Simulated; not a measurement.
Computed with an electronic-structure code, DFT PBE, scalar-relativistic, plane waves, PAW. Settings: cutoff 420 eV, Γ-centred meshes spaced at most about 0.3 Å⁻¹, and about 0.25 Å⁻¹ or finer for metals (2π included), Gaussian smearing. No spin polarisation.

All energies are static (0 K, no zero-point motion).

**Question.** Which of these relaxed structures of Sn3TePt is the lowest in energy?
A.

```
CELL_PARAMETERS angstrom
2.99973 1.73190 5.33777
-2.99973 1.73190 5.33777
0.00000 -3.46379 5.33777
ATOMIC_POSITIONS crystal
Sn 0.50000 0.50000 0.00000
Sn 0.00000 0.50000 0.50000
Sn 0.50000 0.00000 0.50000
Te 0.50000 0.50000 0.50000
Pt 0.00000 0.00000 0.00000
```

B.

```
CELL_PARAMETERS angstrom
5.28942 0.00000 0.00000
0.00000 5.28942 0.00000
0.00000 0.00000 5.28942
ATOMIC_POSITIONS crystal
Sn 0.50000 0.50000 0.00000
Sn 0.50000 0.00000 0.50000
Sn 0.00000 0.50000 0.50000
Te 0.00000 0.00000 0.00000
Pt 0.50000 0.50000 0.50000
```

**Answer.** B. The other, A, lies 272 meV/atom higher. Forms: B antiperovskite type, Pm-3m; A R-3m. Counting Pt or Sn atoms around Te (for each partner element, those within 1.25 times its shortest distance or 1.15 times the sum of covalent radii, where it is the nearest in units of that sum or under 1.3; the shortest distance is added where it exceeds 1.18 times the sum of covalent radii): B has Te 12 from 3.7 Å; A has Te 6. Both come from invented guesses.

These runs have no spin–orbit coupling, which can matter for Pt and Te. Cells relaxed within their symmetry can be saddle points. Some structure types and database cells were kept out of the candidates from the start, so a known form may be missing.
